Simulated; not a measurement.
Crystal: I, diamond type, 2 atoms in the cell.

Method: r²SCAN, all-electron LAPW, point nucleus.

k-mesh 8×8×8 Γ-centred; Fermi–Dirac smearing of 0.1 eV; no spin polarisation; no spin–orbit coupling.

| V (Å³/atom) | a (Å) | E − E(min) (meV/atom) | P (GPa) |
| --- | --- | --- | --- |
| 55.725 | 7.6392 | 16.25 | 1.15 |
| 57.542 | 7.7213 | 6.06 | 0.66 |
| 59.360 | 7.8018 | 0.92 | 0.26 |
| 61.177 | 7.8806 | 0.00 | -0.08 |
| 62.994 | 7.9579 | 2.58 | -0.36 |

**Question.** Fit a third-order Birch–Murnaghan equation of state to the energies.

**Answer.** V₀ = 60.702 Å³/atom (a₀ = 7.860 Å), B₀ = 10.8 GPa, B₀′ = 5.15.

This cubic structure is a model: it isn't the usual form of the substance at ambient conditions, and such phases are metastable or hypothetical. Spin polarisation is left out, and a magnetic state may lie lower.
